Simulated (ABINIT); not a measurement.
Runs of ABINIT 10.8.3 (patched build) on TiO. It takes space group P4/mmm (No. 123, tetragonal). The conventional cell has a = 3.009 Å, b = 3.009 Å, c = 3.680 Å, α = 90.00°, β = 90.00°, γ = 90.00°. Around Ti (site symmetry 4/mmm) lie 2 O at 1.84 Å. O (site symmetry 4/mmm) is surrounded by 2 Ti at 1.84 Å. The cell was built by a generator and needn't be a form met in nature.

```tsv
level	gap on the mesh (eV)	pressure (GPa)
AM05	none	(b)
SCAN	none	(c)
RPBE	none	2.9
PBE	none	0.0
LDA	none	-6.8
r2SCAN	none	(a)
revPBE	none	2.1
WC	none	-3.6
```

Alike in all rows: task single point; potentials or basis JTH PAW PBE v2.0; no spin polarisation; cell as given; k mesh 9 × 9 × 7; cutoff (eV) 762; smearing fermi-dirac 0.05 eV.

Problem. Estimate the missing entries.

Solution. (a) 0.4; (b) -3.0; (c) -0.3.

Caveats: semilocal functionals often make such compounds metallic where correlation or magnetic order opens a gap, which also shifts bond lengths; the atomic spheres overlap; the PAW data sets were made with another functional, which shifts forces and pressure a little (some runs).

A gap of «none» marks a metal or a gap under the smearing width.

Run times: 8 timed runs behind this (inputs of 2 atoms) took 52 s to 3.4 min of wall time each (median 61 s), on one thread of Intel Xeon Platinum 8488C (Sapphire Rapids). For example: WC single point, 52 s; r2SCAN single point, 3.4 min. Each time covers all that its run computed. The hosts were shared with other jobs, which can slow a run.
